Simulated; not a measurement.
input.yaml

```yaml
crystal:
  lattice:
    - [3.8772441505, 0.0, 0.0]
    - [-1.9386220752, 3.357791931, 0.0]
    - [0.0, 0.0, 6.2401920257]
  atoms:
    - { symbol: La, position: [0.3333333333, 0.6666666667, 0.25] }
    - { symbol: La, position: [0.6666666667, 0.3333333333, 0.75] }
hamiltonian:
  xc: blyp
  pseudopotentials:
    kind: paw
    paw:
      La: "pseudopotentials/La.paw"
basis:
  ecutwfc: 420
  fft_grid_basis: typed
kpoints:
  mp_grid: { grid: [15, 15, 9], shift: [0, 0, 0] }
magnetization:
  spin_polarized: false
scf:
  occupations: { method: fermi_dirac, width: 0.1 }
```

Output

```
Engine: dft, aarch64-unknown-linux-gnu
Pseudopotentials: kind: paw
Pseudopotential: La, paw, valence charge 11, recommended cutoff 420 eV (normal) 
Functional definition: BLYP
  parameter beta = 0.0042
  parameter a = 0.04918
  parameter b = 0.132
  parameter c = 0.2533
  parameter d = 0.349
  exchange = b88_x(beta = beta)
  correlation = lyp_c(a = a, b = b, c = c, d = d)
Crystal: 2 atoms, lattice volume = 81.241 Å³
Basis set: ecut = 420 eV, 1605 PW (Γ), exchange–correlation on 54×54×90 points (8 copies of the dense FFT grid, shifted against one another)
Bands: 15, of which v1, the nominal top of the filled ones, is band 11 counted from 1 (10 counted from 0)
Symmetry: 24 space group operations
Space group: P63/mmc (ITA 194), of the structure as read, at distance tolerance 4.3e-5 Å
k-points: 135 of 2025
Non-local potential: La, projectors of the file, l = 0: 3, l = 1: 2, l = 2: 2, l = 3: 3
PAW form: soft (Blöchl's): semilocal exchange-correlation on the pseudo side does not see the compensation charge
PAW frozen core: La, regenerated for the run's functional, and the local potential with it (the file was generated under x = pbe(κ = 0.804, μ = 0.2195149727645171), c = pbe(β = 0.06672455060314922))
PAW one-centre angular grid: La, 590 points (default); XC on 64 Gauss nodes
Initial density: superposition of atomic densities (neutral atoms: chi_scale 0, normalization atom), corrected by the library's trained network
Initial wavefunctions: pseudopotential atomic-orbital guess
Functional: x = b88, c = lyp
SCF iter   1: F=—  HF=-12537.938153 eV  |F-HF|=—  |Δ(HF+E_count)|=         —  Δρ=3.95e-3  dr2=1.79e-2  ethr=1.77e-3  ⟨swp⟩=5.6  Hψ=10646  notcnv=0
SCF iter   2: F=—  HF=-12537.939278 eV  |F-HF|=—  |Δ(HF+E_count)|=   1.13e-3  Δρ=2.05e-3  dr2=4.75e-3  ethr=8.13e-5  ⟨swp⟩=3.5  Hψ=5368  notcnv=0
SCF iter   3: F=—  HF=-12537.942083 eV  |F-HF|=—  |Δ(HF+E_count)|=   2.80e-3  Δρ=7.33e-4  dr2=6.28e-4  ethr=2.16e-5  ⟨swp⟩=3.7  Hψ=4014  notcnv=0
SCF iter   4: F=—  HF=-12537.942546 eV  |F-HF|=—  |Δ(HF+E_count)|=   4.63e-4  Δρ=1.10e-4  dr2=5.61e-6  ethr=2.86e-6  ⟨swp⟩=2.0  Hψ=3326  notcnv=0
SCF iter   5: F=—  HF=-12537.942557 eV  |F-HF|=—  |Δ(HF+E_count)|=   1.17e-5  Δρ=2.48e-5  dr2=6.35e-7  ethr=2.55e-8  ⟨swp⟩=2.8  Hψ=3910  notcnv=0
SCF iter   6: F=-12537.942558 eV  HF=-12537.942558 eV  |F-HF|=4.78e-8  |Δ(HF+E_count)|=   8.16e-7  Δρ=5.47e-6  dr2=2.18e-8  ethr=4.55e-10  ⟨swp⟩=3.1  Hψ=4705  notcnv=0
SCF 1 converged in 6 iterations: F = -12537.942558 eV  dr2 = 2.18e-8
SCF converged after 6 iterations
Free energy (F): -12537.942558 eV
Harris-Foulkes:  -12537.942558 eV  (|F-HF|=4.78e-8)
Internal energy: -12537.802586 eV  (E = F + TS)
E sigma→0 (E₀):  -12537.872572 eV
Entropy (-TS):   -0.139973 eV (-69.986 meV/atom)
Fermi energy:    10.431920 eV
--- Per-component energies (eV) ---
  E_band       = -107.445202
  E_kinetic    = 383.549669
  E_local      = -731.394757  (includes V_loc(G=0)·N_el)
  E_nonlocal   = 189.676322
  E_hartree    = 231.308485
  E_xc         = -271.419095
  E_vxc        = -286.369089  (∫ρ·V_xc dr)
  E_paw        = -10875.851642  (= ΣΔE_a)
  E_vpaw       = -125.524713  (= ΣTr[D̂ρ^β])
  E_aug_tail   = -0.000000  (compensation charges beyond the density's cutoff)
  E_ewald      = -1463.847267
  E_core_change = 0.175699  (= ΣΔE_core)
  E_smearing   = -0.139973  (= −TS)
  E_closure    = 0.000000  (closes the sum)
  Σ components = -12537.942558   (vs F -12537.942558, Δ=0.00e0)
```

Command:

```sh
dft run input.yaml --threads 2 --pin off --max-ram 5120MiB --backend cpu --events-out ev --progress --plain --runs-dir out
```

On 2 threads of Arm Neoverse V1 (shared host) this took about 4.8 s of wall time and 9.3 s of CPU time.
